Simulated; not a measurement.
input.yaml

```yaml
crystal:
  lattice:
    - [4.3564814438, 0.0, 0.0]
    - [-2.1782407219, 3.7728236014, 0.0]
    - [0.0, 0.0, 14.2561581902]
  atoms:
    - { symbol: Sr, position: [1.0, 0.0, 1.0] }
    - { symbol: Sr, position: [1.0, 1.0, 0.5] }
    - { symbol: Sr, position: [0.3333333333, 0.6666666667, 0.25] }
    - { symbol: Sr, position: [0.6666666667, 0.3333333333, 0.75] }
hamiltonian:
  xc: pbesol
  pseudopotentials:
    kind: paw
    paw:
      Sr: "pseudopotentials/Sr.paw"
basis:
  ecutwfc: 420
  fft_grid_basis: typed
kpoints:
  mp_grid: { grid: [10, 10, 3], shift: [0, 0, 0] }
magnetization:
  spin_polarized: false
scf:
  occupations: { method: fermi_dirac, width: 0.1 }
  lower_state_search: "off"
output:
  stress: true
```

and its output:

```
Warning: the record states the generating functional pbe (its physics header spells it `PBE`), which answers neither for hamiltonian.xc's functional nor for the pbesol family's — results may be inconsistent (PPs are generated against a specific XC)
Engine: dft, x86_64-unknown-linux-gnu
Pseudopotentials: kind: paw
Pseudopotential: Sr, paw, valence charge 10, recommended cutoff 420 eV (normal) 
Functional definition: PBEsol
  exchange = pbesol_x
  correlation = pbesol_c
Crystal: 4 atoms, lattice volume = 234.318 Å³
Basis set: ecut = 420 eV, 4613 PW (Γ)
Bands: 24, of which v1, the nominal top of the filled ones, is band 20 counted from 1 (19 counted from 0)
Symmetry: 24 space group operations
Space group: P63/mmc (ITA 194), of the structure as read, at distance tolerance 6.2e-5 Å
k-points: 28 of 300
Non-local potential: Sr, projectors of the file, l = 0: 3, l = 1: 2, l = 2: 2
PAW form: soft (Blöchl's): semilocal exchange-correlation on the pseudo side does not see the compensation charge
PAW frozen core: Sr, regenerated for the run's functional, and the local potential with it (the file was generated under x = pbe(κ = 0.804, μ = 0.2195149727645171), c = pbe(β = 0.06672455060314922))
PAW one-centre angular grid: Sr, 110 points (default); XC on 64 Gauss nodes
Initial density: superposition of atomic densities (neutral atoms: chi_scale 0, normalization atom), corrected by the library's trained network
Initial wavefunctions: pseudopotential atomic-orbital guess
Functional: x = pbesol(κ = 0.804, μ = 0.12345679012345678), c = pbesol(β = 0.046)
SCF iter   1: F=—  HF=-13968.830452 eV  |F-HF|=—  |Δ(HF+E_count)|=         —  Δρ=1.28e-3  dr2=5.02e-3  ethr=1.77e-3  ⟨swp⟩=10.4  Hψ=8194  notcnv=0
automatic band count: the SCF goes on with 28 bands, as 24 were too few: the levels above may hold too much charge
SCF iter   2: F=—  HF=-13968.831735 eV  |F-HF|=—  |Δ(HF+E_count)|=   1.28e-3  Δρ=7.32e-4  dr2=2.45e-3  ethr=1.25e-5  ⟨swp⟩=3.1  Hψ=1704  notcnv=0
SCF iter   3: F=—  HF=-13968.831350 eV  |F-HF|=—  |Δ(HF+E_count)|=   3.85e-4  Δρ=1.51e-4  dr2=1.11e-4  ethr=6.13e-6  ⟨swp⟩=1.5  Hψ=817  notcnv=0
SCF iter   4: F=—  HF=-13968.831329 eV  |F-HF|=—  |Δ(HF+E_count)|=   2.06e-5  Δρ=4.21e-5  dr2=4.87e-6  ethr=2.77e-7  ⟨swp⟩=2.0  Hψ=928  notcnv=0
SCF iter   5: F=—  HF=-13968.831602 eV  |F-HF|=—  |Δ(HF+E_count)|=   2.73e-4  Δρ=9.25e-6  dr2=1.97e-7  ethr=1.22e-8  ⟨swp⟩=2.4  Hψ=1155  notcnv=0
SCF iter   6: F=-13968.831602 eV  HF=-13968.831602 eV  |F-HF|=6.84e-9  |Δ(HF+E_count)|=   8.80e-8  Δρ=2.06e-6  dr2=1.62e-8  ethr=2.50e-10  ⟨swp⟩=5.0  Hψ=2808  notcnv=0
SCF 1 converged in 6 iterations: F = -13968.831602 eV  dr2 = 1.62e-8
SCF converged after 6 iterations
Free energy (F): -13968.831602 eV
Harris-Foulkes:  -13968.831602 eV  (|F-HF|=6.84e-9)
Internal energy: -13968.649281 eV  (E = F + TS)
E sigma→0 (E₀):  -13968.740441 eV
Entropy (-TS):   -0.182322 eV (-45.580 meV/atom)
Fermi energy:    4.544044 eV
--- Per-component energies (eV) ---
  E_band       = -567.218383
  E_kinetic    = 963.118469
  E_local      = -3157.817091  (includes V_loc(G=0)·N_el)
  E_nonlocal   = 816.991207
  E_hartree    = 804.871729
  E_xc         = -676.365570
  E_vxc        = -632.339753  (∫ρ·V_xc dr)
  E_paw        = -10578.256532  (= ΣΔE_a)
  E_vpaw       = -166.919968  (= ΣTr[D̂ρ^β])
  E_aug_tail   = -0.000005  (compensation charges beyond the density's cutoff)
  E_ewald      = -2141.728877
  E_core_change = 0.537390  (= ΣΔE_core)
  E_smearing   = -0.182322  (= −TS)
  E_closure    = -0.000000  (closes the sum)
  Σ components = -13968.831602   (vs F -13968.831602, Δ=0.00e0)
--- Stress (GPa, compression-positive) ---
       -1.174298       0.000000       0.000000
        0.000000      -1.174298       0.000000
        0.000000       0.000000      -1.145155
  P = ⅓ Tr σ = -1.1646 GPa (-11.646 kbar)
```

Cost: the PBEsol equation of state behind this (4 atoms in its input) needed 2.3 s of wall time on 2 threads of Intel Xeon 6975P-C (Granite Rapids). The host was shared with other jobs. The program was a development build.
